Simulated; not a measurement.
Charge transition levels of Co started on an Al site in wurtzite AlN

Supercell of 96 atoms (a = 9.341 Å, b = 10.787 Å, c = 9.967 Å, α = 90.00°, β = 90.00°, γ = 90.00°), the single k point (¼, ¼, ¼) without its symmetry partners, the program with PAW and plane waves, without spin–orbit coupling. Each charge state was relaxed with PBEsol; where several starts ran, each row takes the lowest. The valence top and gap of the host come from its small cell on a dense mesh, with the band extrema sought between the mesh points, lined up by the mean potential. Energies hold the monopole and alignment terms (assumed dielectric constant 8.5) and put the Fermi level at the host's valence top.

PBEsol (host gap 4.09 eV):

```csv
charge,energy less that of q = +1 (eV),moment (μB),nearest atoms to the placed atom or the middle of the vacant sites (Å)
+1,0.000,1.0,"N 1.85, N 1.85, N 1.86, N 1.86"
0,0.672,4.0,"N 1.93, N 1.93, N 1.93, N 1.95"
−1,2.517,3.0,"N 1.99, N 1.99, N 2.00, N 2.00"
```

Q: Where do the PBEsol transition levels lie? A level (q/q′) is [E(q′) − E(q)]/(q − q′).

A: Among the charges computed, from the valence top: (+1/0) at 0.67 eV; (0/−1) at 1.84 eV.

Among the charges computed, Co has a donor level low in the gap and an acceptor level near mid-gap, so it should trap electrons in n-type material as the negative ion. The moments suggest low-spin d⁵ Co(IV), high-spin d⁶ Co(III) and d⁷ Co(II) in turn. In a roughly tetrahedral field these would be e⁴t₂¹, e³t₂³ and e⁴t₂³.

The Co–N distances grow with each added electron, but probably not for the same reason. The first step puts two more electrons into the σ-antibonding t₂ shell, one of them moved up from e. The second fills the weakly antibonding e shell and lowers the charge that draws the nitrogen neighbours in.

The donor level therefore joins states that differ by more than one electron's spin, and hole capture by the neutral centre would probably pass through a higher-spin positive state first. Because semilocal functionals tend to favour low spin in such ions, the positive ion's spin state, and with it the donor level, is less secure than the high-spin assignment of the other two charges.

Wall-clock times, where recorded: PBEsol relaxation (3 runs, 96 atoms), 4.3 to 9 s each on one NVIDIA GB200 GPU, with 8 threads; PBEsol single point (3 runs), 0.7 to 31 s each on 2 to 7 threads. They ran on 2 to 8 threads of Arm Neoverse V2 (where recorded), plus one NVIDIA GB200 GPU for 3 of the runs. Each time covers all that its run computed. Some machines were shared, and the program was a development build.
